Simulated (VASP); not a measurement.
# Si (R-3m) in VASP: further runs

The runs below take Si through single point, with PBEsol.

Program: VASP 6.6.1. These are calculated values, not measurements. Logs are shortened: lines on timing, memory, paths and dates and some standing lists are left out, and cuts for length are marked.

**1. The structure**

It takes space group R-3m (No. 166, trigonal). The conventional cell has a = 3.001 Å, b = 3.001 Å, c = 5.592 Å, α = 90.00°, β = 90.00°, γ = 120.00°. Around Si (site symmetry -3m) lie 6 Si at 2.54 Å.

The cell was built by a generator and needn't be a form met in nature.

**2. Single point, PBEsol (the structure that the rattled alpha-mercury type (R-3m, No. 166) fell into)**

The input, INCAR:

```
SYSTEM = Si
ALGO = Fast
EDIFF = 1E-7
ENCUT = 520
GGA = PS
ISIF = 2
ISMEAR = 0
LASPH = .True.
LCHARG = .False.
LREAL = .False.
LWAVE = .False.
NBANDS = 11
NELM = 100
PREC = Accurate
SIGMA = 0.1
```

The input, KPOINTS:

```
k-points
0
Gamma
  8 8 8
  0 0 0
```

The input, POSCAR:

```
Si
1.0
   -2.3523076318      2.4494796554      1.3000576622
    2.3523076318     -2.4494796554      1.3000576622
    2.3523076318      2.4494796554     -1.3000576622
Si
2
Direct
    0.8456278866      0.5956278866      0.2500000000
    0.1543721134      0.4043721134      0.7500000000
```

Potentials or basis: VASP PAW PBE potentials, release 64 (Si).

On the command line:

```sh
cat potpaw_PBE.64/Si/POTCAR > POTCAR
mpirun -np 1 vasp_std > vasp.out
```

OUTCAR:

```text
SYSTEM = Si
   EDIFF = 1E-7
   ENCUT = 520
   GGA = PS
   ISIF = 2
   ISMEAR = 0
   LASPH = .True.
   LREAL = .False.
   NELM = 100
   PREC = Accurate

 ion  position               nearest neighbor table
   1  0.846  0.596  0.250-   2 2.49   2 2.49   2 2.50   2 2.50   2 2.96   2 2.96
   2  0.154  0.404  0.750-   1 2.49   1 2.49   1 2.50   1 2.50   1 2.96   1 2.96

  LATTYP: Found a body centered orthorhombic cell.
 ALAT       =     2.6001153244
 B/A-ratio  =     1.8093871527
 C/A-ratio  =     1.8841315479

  Lattice vectors:

 A1 = (   2.3523076318,  -2.4494796554,   1.3000576622)
 A2 = (  -2.3523076318,  -2.4494796554,  -1.3000576622)
 A3 = (   2.3523076318,   2.4494796554,  -1.3000576622)

Analysis of symmetry for initial positions (statically):
=====================================================================
 Subroutine PRICEL returns:
 Original cell was already a primitive cell.

 Routine SETGRP: Setting up the symmetry group for a
 body centered orthorhombic supercell.

 Subroutine GETGRP returns: Found  8 space group operations
 (whereof  4 operations were pure point group operations)
 out of a pool of  8 trial point group operations.

The static configuration has the point symmetry C_2h.
 The point group associated with its full space group is D_2h.

Analysis of symmetry for dynamics (positions and initial velocities):
=====================================================================
 Subroutine PRICEL returns:
 Original cell was already a primitive cell.

 Routine SETGRP: Setting up the symmetry group for a
 body centered orthorhombic supercell.

 Subroutine GETGRP returns: Found  8 space group operations
 (whereof  4 operations were pure point group operations)
 out of a pool of  8 trial point group operations.

The dynamic configuration has the point symmetry C_2h.
 The point group associated with its full space group is D_2h.

 Subroutine INISYM returns: Found  8 space group operations
 (whereof  4 operations are pure point group operations),
 and found     1 'primitive' translations

----------------------------------------------------------------------------------------

                                     Primitive cell

  volume of cell :      29.9634

  direct lattice vectors                    reciprocal lattice vectors
    -2.352307632  2.449479655  1.300057662     0.000000000  0.204124986  0.384598326
     2.352307632 -2.449479655  1.300057662     0.212557232  0.000000000  0.384598326
     2.352307632  2.449479655 -1.300057662     0.212557232  0.204124986  0.000000000

  length of vectors
     3.636406427  3.636406427  3.636406427     0.435411164  0.439427410  0.294699146

  position of ions in fractional coordinates (direct lattice)
     0.845627887  0.595627887  0.250000000
     0.154372113  0.404372113  0.750000000

  ion indices of the primitive-cell ions
   primitive index   ion index
                 1           1
                 2           2

----------------------------------------------------------------------------------------

 KPOINTS: k-points

Automatic generation of k-mesh.
 Grid dimensions read from file:
 generate k-points for:    8    8    8

 Generating k-lattice:

  Cartesian coordinates                     Fractional coordinates (reciprocal lattice)
     0.000000000  0.025515623  0.048074791     0.125000000  0.000000000 -0.000000000
     0.026569654  0.000000000  0.048074791     0.000000000  0.125000000 -0.000000000
     0.026569654  0.025515623  0.000000000     0.000000000  0.000000000  0.125000000

  Length of vectors
     0.054426396  0.054928426  0.036837393

  Shift w.r.t. Gamma in fractional coordinates (k-lattice)
     0.000000000  0.000000000  0.000000000

 Subroutine IBZKPT returns following result:
 ===========================================

 Found     95 irreducible k-points:

 Following reciprocal coordinates:
            Coordinates               Weight
  0.000000  0.000000  0.000000      1.000000
  0.125000  0.000000  0.000000      4.000000
  0.250000  0.000000  0.000000      4.000000
  0.375000  0.000000  0.000000      4.000000
  0.500000  0.000000  0.000000      2.000000
  0.000000  0.125000 -0.000000      4.000000
[... 16 lines left out ...]
  0.125000  0.375000 -0.000000      8.000000
  0.250000  0.375000  0.000000      8.000000
 [... further k-points ...]
   k-points           NKPTS =     95   k-points in BZ     NKDIM =     95   number of bands    NBANDS=     11
   number of dos      NEDOS =    301   number of ions     NIONS =      2
   total plane-waves  NPLWV =  21952
   dimension x,y,z NGX =    28 NGY =   28 NGZ =   28
   dimension x,y,z NGXF=    56 NGYF=   56 NGZF=   56
   ions per type =               2
   NGX,Y,Z   is equivalent  to a cutoff of  12.80, 12.80, 12.80 a.u.
   NGXF,Y,Z  is equivalent  to a cutoff of  25.60, 25.60, 25.60 a.u.
 SYSTEM =  Si
   PREC   = accura    normal or accurate (medium, high low for compatibility)
   ISTART =      0    job   : 0-new  1-cont  2-samecut
   ICHARG =      2    charge: 1-file 2-atom 10-const
   ISPIN  =      1    spin polarized calculation?
   LNONCOLLINEAR =      F non collinear calculations
   LSORBIT =      F    spin-orbit coupling
   LASPH  =      T    aspherical Exc in radial PAW
   ENCUT  =  520.0 eV  38.22 Ry    6.18 a.u.   6.76  6.76  6.76*2*pi/ulx,y,z
   NELM   =    100;   NELMIN=  2; NELMDL= -5     # of ELM steps
   EDIFF  = 0.1E-06   stopping-criterion for ELM
   LREAL  =      F    real-space projection
   EDIFFG = 0.1E-05   stopping-criterion for IOM
   NSW    =      0    number of steps for IOM
   IBRION =     -1    ionic relax: 0-MD 1-quasi-New 2-CG
   NFREE  =      0    steps in history (QN), initial steepest desc. (CG)
   ISIF   =      2    stress and relaxation
   ISYM   =      2    0-nonsym 1-usesym 2-fastsym
   POTIM  = 0.5000    time-step for ionic-motion
   TEBEG  =    0.0;   TEEND  =   0.0 temperature during run
   PSTRESS=    0.0 pullay stress
   NELECT =       8.0000    total number of electrons
   NUPDOWN=      -1.0000    fix difference up-down
   EMIN   =  10.00;   EMAX   =-10.00  energy-range for DOS
   EFERMI =   0.00;   METHOD = LEGACY
   ISMEAR =     0;   SIGMA  =   0.10  broadening in eV -4-tet -1-fermi 0-gaus
   EFERMI_NEDOS =   21; number of points for ismear=-14 and -15
   IALGO  =     68    algorithm
   IMIX   =      4    mixing-type and parameters
     AMIX     =   0.40;   BMIX     =  1.00
     AMIX_MAG =   1.60;   BMIX_MAG =  1.00
  volume/ion in A,a.u.               =      14.98       101.10
  Fermi-wavevector in a.u.,A,eV,Ry     =   1.054163  1.992080 15.119619  1.111261
  Thomas-Fermi vector in A             =   2.189313
   LORBIT       =      0    0 simple, 1 ext, 2 COOP (PROOUT), +10 PAW based schemes
   GGA     = PS    functional components
   LHFCALC =     F    Hartree Fock is set to
   AEXX    =    0.0000 exact exchange contribution
   IVDW    =     0    specifies the selected vdW correction
   LEPSILON=     F    determine dielectric tensor
   LRPA    =     F    only Hartree local field effects (RPA)
 non-spin polarized calculation
 RMM-DIIS sequential band-by-band and
 Gauss-broadening in eV      SIGMA  =   0.10
  energy-cutoff  :      520.00
  volume of cell :       29.96
 maximum number of plane-waves:       826
   NGX = 13   NGY = 13   NGZ = 13

 number of electron       8.0000000 magnetization

 Free energy of the ion-electron system (eV)
  ---------------------------------------------------
  ext. energy  EPLUGINS =         0.00000000
  ---------------------------------------------------
  free energy    TOTEN  =       -11.10264828 eV

  energy without entropy =      -11.09628871  energy(sigma->0) =      -11.09946849

 E-fermi :   9.3578     XC(G=0): -11.0421

 val. band max:        9.3516701941   @ k =   0.3750   0.3750   0.1250
 cond. band min:       9.3840920583   @ k =  -0.2500   0.2500  -0.0000
 fundamental gap:      0.0324218642
 Fermi energy:         9.3577538316

 k-point     1 :       0.0000    0.0000    0.0000
  band No.  band energies     occupation
      1      -4.5785      2.00000
      2       6.4693      2.00000
      3       6.9436      2.00000
      4       7.0776      2.00000
      5      10.7198      0.00000
      6      16.9647      0.00000
      7      17.4782      0.00000
      8      18.8442      0.00000
      9      19.1299      0.00000
     10      19.2507      0.00000
     11      20.5584      0.00000

 k-point     2 :       0.1250    0.0000    0.0000
  band No.  band energies     occupation
      1      -4.1518      2.00000
      2       5.9960      2.00000
      3       6.3998      2.00000
      4       8.7311      2.00000
      5      11.5884      0.00000
      6      14.8101      0.00000
      7      15.2974      0.00000
      8      17.1216      0.00000
      9      17.7367      0.00000
     10      18.9421      0.00000
     11      20.9155      0.00000

 k-point     3 :       0.2500    0.0000    0.0000
  band No.  band energies     occupation
      1      -2.8783      2.00000
      2       5.7564      2.00000
      3       6.5314      2.00000
      4       9.6313      0.00011
      5      11.9872      0.00000
      6      12.4381      0.00000
      7      13.5400      0.00000
      8      14.8985      0.00000
      9      15.0247      0.00000
     10      16.8702      0.00000
     11      21.5307      0.00000
[... 267 lines left out ...]
 k-point    23 :       0.1250    0.3750   -0.0000
  band No.  band energies     occupation
      1       1.5936      2.00000
      2       3.2990      2.00000
      3       5.7565      2.00000
      4       7.0503      2.00000
      5       8.9578      2.00000
      6      11.4061      0.00000
      7      12.7294      0.00000
      8      16.2421      0.00000
      9      17.2876      0.00000
     10      20.6056      0.00000
     11      21.3856      0.00000

 k-point    24 :       0.2500    0.3750    0.0000
  band No.  band energies     occupation
      1       1.2225      2.00000
      2       2.4736      2.00000
      3       4.8911      2.00000
      4       7.8500      2.00000
      5       9.4449      0.21789
      6      11.0505      0.00000
      7      15.0994      0.00000
      8      16.8424      0.00000
      9      18.4317      0.00000
     10      19.6586      0.00000
     11      21.1847      0.00000

 [... further k-points ...]

------------------------ aborting loop because EDIFF is reached ----------------------------------------

  FORCE on cell =-STRESS in cart. coord.  units (eV):
  Direction    XX          YY          ZZ          XY          YZ          ZX
  --------------------------------------------------------------------------------------
  -------------------------------------------------------------------------------------
  Total       -0.3017617     -0.5370595      0.9344919      0.0000000      0.0000000      0.0000000
  in kB      -16.1355649    -28.7172227     49.9684139      0.0000000      0.0000000      0.0000000
  external PRESSURE =       1.7052088 kB  Pullay stress =       0.0000000 kB

 VOLUME and BASIS-vectors are now :
 -----------------------------------------------------------------------------
  energy-cutoff  :      520.00
  volume of cell :       29.96
      direct lattice vectors                 reciprocal lattice vectors
    -2.352307632  2.449479655  1.300057662     0.000000000  0.204124986  0.384598326
     2.352307632 -2.449479655  1.300057662     0.212557232  0.000000000  0.384598326
     2.352307632  2.449479655 -1.300057662     0.212557232  0.204124986  0.000000000

 POSITION                                       TOTAL-FORCE (eV/Angst)
 -----------------------------------------------------------------------------------
      0.00000      1.22474      1.54870         0.000000      0.000000     -0.042574
      2.35231      1.22474     -0.24864        -0.000000     -0.000000      0.042574
 -----------------------------------------------------------------------------------
    total drift:                               -0.000000      0.000000     -0.000000

  FREE ENERGIE OF THE ION-ELECTRON SYSTEM (eV)
  ---------------------------------------------------
  free  energy   TOTEN  =       -11.1026482751 eV

  energy  without entropy=      -11.0962887118  energy(sigma->0) =      -11.09946849
```

Run time: 19 s. Hardware: 1 thread of Intel Xeon Platinum 8488C (Sapphire Rapids), shared host; peak memory 0.16 GiB.

Results:

```yaml
Free_energy: -11.1026 eV
Pressure: 0.2 GPa
Largest_force: 0.043 eV/Å
Band_gap_on_the_k_mesh: none (metal or under the smearing width)
```

Forces on the atoms (eV/Å):
```
Si   0.000  0.000 -0.043
Si   0.000  0.000  0.043
```

Caveat: the PAW data sets were made with another functional, which shifts forces and pressure a little.

**3. Single point, PBEsol**

The input, INCAR:

```
PREC = Accurate
ENCUT = 520
EDIFF = 1E-6
ISMEAR = 0
SIGMA = 0.1
LREAL = F
LASPH = T
NELM = 100
ALGO = Normal
ISIF = 2
LWAVE = F
LCHARG = F
GGA = PS
NBANDS = 8
```

The input, KPOINTS:

```
regular mesh
0
Gamma
  6 6 6
```

The input, POSCAR:

```
Si
1.0
    1.5003798121      0.8662446884      1.8640077958
   -1.5003798121      0.8662446884      1.8640077958
    0.0000000000     -1.7324893768      1.8640077958
Si
1
Direct
    0.0000000000      0.0000000000      0.0000000000
```

Potentials or basis: VASP PAW PBE potentials, release 64 (Si).

On the command line:

```sh
cat potpaw_PBE.64/Si/POTCAR > POTCAR
mpirun -np 1 vasp_std > vasp.out
```

It took 2.2 s on 1 thread of Intel Xeon Platinum 8488C (Sapphire Rapids), shared host; peak memory 0.11 GiB.

The run converged. Its results:

- Free energy: -5.3855 eV
- Pressure: 0.0 GPa
- Band gap on the k mesh: none (metal or under the smearing width)

Stress tensor (GPa, compression positive):
```
-0.12  0.00  0.00
 0.00 -0.12  0.00
 0.00  0.00  0.23
```

Levels at points of the mesh, in eV from the Fermi level:
```csv
k point,band 1,band 2,band 3,band 4,band 5,band 6
"(0.00, 0.00, 0.00)",-14.28,9.03,9.03,9.26,9.26,11.19
"(0.50, 0.00, 0.00)",-8.51,-7.17,9.47,9.51,10.48,13.85
"(0.50, 0.50, 0.00)",-5.04,-4.14,0.25,2.86,7.90,9.82
"(0.50, 0.50, 0.50)",-4.90,-3.22,4.67,4.67,8.13,8.13
```

Caveat: the k mesh is coarse (spacing up to 0.44 Å⁻¹), so the values aren't converged; the PAW data sets were made with another functional, which shifts forces and pressure a little.
